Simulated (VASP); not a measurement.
A VASP 6.6.1 single-point calculation on BeSe

INCAR

```
LCHARG = .FALSE.
NBANDS = 11
ISMEAR = -1
NSW = 0
AMIX = 3
EDIFF = 1E-7
GGA = PE
PREC = Accurate
SIGMA = 0.02
IBRION = -1
LASPH = .TRUE.
IMIX = 1
ISIF = 2
BMIX = 0.0001
LWAVE = .FALSE.
LREAL = .FALSE.
ENCUT = 520
NELM = 58
```

KPOINTS

```
KPOINTS created by Atomic Simulation Environment
0
Gamma
8 8 8
0 0 0
```

POSCAR

```
Be Se
 1.0000000000000000
     0.0999355585000000    2.5730836561000001    2.5730836561000001
     2.5730836561000001    0.0999355585000000    2.5730836561000001
     2.5730836561000001    2.5730836561000001    0.0999355585000000
 Be  Se
   1   1
Cartesian
  0.0120850504904467  0.0120850504904467  0.0120850504904467
  1.2994406671845529  1.2994406671845529  1.2994406671845531
```

The recommended PBE PAW datasets give the neutral cell 8 valence electrons.

Command

```
mpirun -np 1 vasp_std
```

OSZICAR

```
N       E                     dE             d eps       ncg     rms          rms(c)
DAV:   1     0.225544324293E+02    0.22554E+02   -0.36458E+03  1430   0.613E+02
DAV:   2    -0.768676190938E+01   -0.30241E+02   -0.28927E+02  1890   0.112E+02
DAV:   3    -0.892293297919E+01   -0.12362E+01   -0.12340E+01  1829   0.230E+01
DAV:   4    -0.892806049582E+01   -0.51275E-02   -0.51269E-02  1715   0.168E+00
DAV:   5    -0.892807578685E+01   -0.15291E-04   -0.15291E-04  1805   0.943E-02    0.369E+00
DAV:   6    -0.977318423831E+01   -0.84511E+00   -0.44101E+00  1710   0.111E+01    0.761E+00
DAV:   7    -0.156703417588E+02   -0.58972E+01   -0.32138E+01  1634   0.303E+01    0.168E+01
DAV:   8    -0.140734389069E+03   -0.12506E+03   -0.37193E+02  1901   0.966E+01    0.442E+01
DAV:   9    -0.163129807906E+04   -0.14906E+04   -0.62499E+03  2050   0.395E+02    0.126E+02
DAV:  10    -0.103903557033E+05   -0.87591E+04   -0.28437E+04  2604   0.705E+02    0.307E+02
DAV:  11    -0.518757670779E+05   -0.41485E+05   -0.79078E+04  2860   0.122E+03    0.687E+02
DAV:  12    -0.229095961361E+06   -0.17722E+06   -0.18287E+05  2860   0.321E+03    0.145E+03
DAV:  13    -0.965245548601E+06   -0.73615E+06   -0.41122E+05  2860   0.524E+03    0.297E+03
```

Standard output (part)

```
POSCAR found type information on POSCAR BeSe
 POSCAR found :  2 types and       2 ions
 LDA part: xc-table for (Slater+PW92), standard interpolation
 POSCAR, INCAR and KPOINTS ok, starting setup
 WAVECAR not read
 entering main loop
|     EEEEEEE  RRRRRR   RRRRRR   OOOOOOO  RRRRRR      ###     ###     ###     |
|     E        R     R  R     R  O     O  R     R     ###     ###     ###     |
|     E        R     R  R     R  O     O  R     R     ###     ###     ###     |
|     EEEEE    RRRRRR   RRRRRR   O     O  RRRRRR       #       #       #      |
|     E        R    R   R    R   O     O  R    R      ###     ###     ###     |
|     EEEEEEE  R     R  R     R  OOOOOOO  R     R     ###     ###     ###     |
|     ERROR FEXCP: supplied Exchange-correletion table                        |
|      is too small, maximal index : 8782                                     |
|       ---->  I REFUSE TO CONTINUE WITH THIS SICK JOB ... BYE!!! <----       |
```

VASP stopped with an error.

The fault: mixing far too strong.

The run took about 27 s on one core of a shared host (Intel Xeon Platinum 8488C) and held 0.17 GiB at most.
